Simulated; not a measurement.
This is a single-point calculation with the program on AlGaN2 as one 8-atom ordering (Cm) on the wurtzite lattice; the level of theory is PBE+SOC. The cell was relaxed beforehand with r2SCAN.

```yaml
crystal:
  lattice:
    - [5.7718776081, -1.5723950084, -0.0185741042]
    - [5.7718776081, 1.5723950084, -0.0185741042]
    - [-2.5493546464, 0.0, 4.8071352594]
  atoms:
    - { symbol: Al, position: [1.0000874944, 1.0000874944, 0.3341504905] }
    - { symbol: Al, position: [0.2523084774, 0.2523084774, 0.9197786499] }
    - { symbol: "N", position: [0.8126639212, 0.8126639212, 0.1402665588] }
    - { symbol: "N", position: [0.0655559665, 0.0655559665, 0.7250682799] }
    - { symbol: Ga, position: [0.5016387214, 0.5016387214, 0.8336763844] }
    - { symbol: Ga, position: [0.7493946454, 0.7493946454, 0.4158947592] }
    - { symbol: "N", position: [0.3107058119, 0.3107058119, 0.6497922072] }
    - { symbol: "N", position: [0.5576449617, 0.5576449617, 0.2313726702] }
kpoints:
  mp_grid: { grid: [8, 8, 6] }
  band_path:
    path:
      - [0.0, 0.0, 0.0]
      - [-0.2738531397, 0.2738531397, 0.0]
      - [0.2738531397, 0.7261468603, 0.0]
      - [0.5, 0.5, 0.0]
      - [0.5, 0.5, -0.5]
      - [0.2500000452, 0.7499999548, -0.5]
      - [-0.2500000452, 0.2500000452, -0.5]
      - [0.0, 0.0, -0.5]
      - [0.0, 0.5, -0.5]
    npoints: 1
hamiltonian:
  xc: pbe
scf:
  occupations: { method: fixed }
  n_extra_bands: 12
magnetization:
  noncollinear: true
  spin_orbit: true
output:
  forces: true
  stress: true
  eigenvalues: true
  write_density: true
  write_potential: true
  elf: true
  volumetric_format: npy
```

Some lines of the output have been replaced by numbered gaps.
```
scf.n_extra_bands = 12 over 52 filled bands (N_el = 52.0): the run solves 64 bands
Pseudopotential: Al, paw_fr, valence charge 3, recommended cutoff 420 eV (normal)
Pseudopotential: N, paw_fr, valence charge 5, recommended cutoff 420 eV (normal)
Pseudopotential: Ga, paw_fr, valence charge 13, recommended cutoff 420 eV (normal)
Functional definition: PBE
Crystal: 8 atoms, lattice volume = 87.107 Å³
Basis set: ecut = 420 eV, 1689 PW (Γ)
Symmetry: 2 space group operations + 2 with time reversal
Magnetic group: BNS 8.33 (UNI 40)
k-points: 114 of 384 (time reversal used)
Projection manifold: j_resolved (fully-relativistic pseudo-atomic orbitals)
SCF converged after 10 iterations
Free energy (F): -10184.419768 eV
[1]
--- Per-component energies (eV) ---
  E_band       = 5.735564
  E_kinetic    = 814.126106
  E_local      = -5023.489505
  E_nonlocal   = 1060.152563
  E_hartree    = 2280.723816
  E_xc         = -461.605459
  E_vxc        = -484.673341
  E_paw        = -5431.747101
  E_vpaw       = -921.828195
  E_ewald      = -3422.580441
--- Forces (eV/Å), atoms counted from 1 ---
[2]
--- Stress (GPa, compression-positive) ---
[3]
--- Band table (eV; the first three rows and the last of 114) ---
[4]
```

The rows of the band table are 0: (0, 0, 0) = Γ, 1: (0, 0, 1/6), 2: (0, 0, 1/3), 113: (-1/2, -1/2, -1/2) = M₂.

Question: What stood in the gaps? They hold the Fermi energy and the band table, the forces, the stress.

Answer:
```
[1]
Fermi energy:    8.538329 eV
[2]
  atom   1  Al    -0.00794      0.00000    -0.00043
  atom   2  Al      0.00207      0.00000      0.01626
  atom   3  N       0.05469      0.00000    -0.04690
  atom   4  N       0.08625      0.00000    -0.03505
  atom   5  Ga      0.00829      0.00000    -0.00324
  atom   6  Ga    -0.00346      0.00000    -0.01740
  atom   7  N     -0.05476      0.00000      0.05157
  atom   8  N     -0.08515      0.00000      0.03519
[3]
        5.426989       0.000000       0.008170
        0.000000       5.455552       0.000000
        0.008168       0.000000       5.415394
  P = ⅓ Tr σ = 5.4326 GPa (54.326 kbar)
[4]
  k-point 0: bands = […, 7.6524, 7.6524, 8.3859, 8.3859, 8.4693, 8.4693, 8.5383, 8.5383, 11.5049, 11.5049, 13.2257, 13.2257, 13.5584, 13.5584, …]
  k-point 1: bands = […, 7.5688, 7.5691, 7.8464, 7.8480, 8.3746, 8.3757, 8.4121, 8.4146, 12.0984, 12.0997, 13.2757, 13.2784, 13.8883, 13.8978, …]
  k-point 2: bands = […, 7.3999, 7.4010, 7.5770, 7.5793, 8.1156, 8.1162, 8.2240, 8.2274, 13.0938, 13.0953, 13.5805, 13.5844, 14.5876, 14.6002, …]
  k-point 113: bands = […, 7.4353, 7.4353, 7.5932, 7.5932, 8.0418, 8.0418, 8.1237, 8.1237, 13.6321, 13.6321, 13.8918, 13.8918, 15.2714, 15.2714, …]
```
Only the leading digits can be foreseen; the rest is this run's record.

Run as `dft run input.yaml --threads 4 --pin off --max-ram 6451MiB --backend cpu --events-out ev --progress --plain --runs-dir out`. It took 78 s on 4 threads of Arm Neoverse V1, on a shared host, load about 0.6 per core; peak host memory 1.5 GiB.

Note: simulated data, non-magnetic, for a generated structure that need not be the stable one.
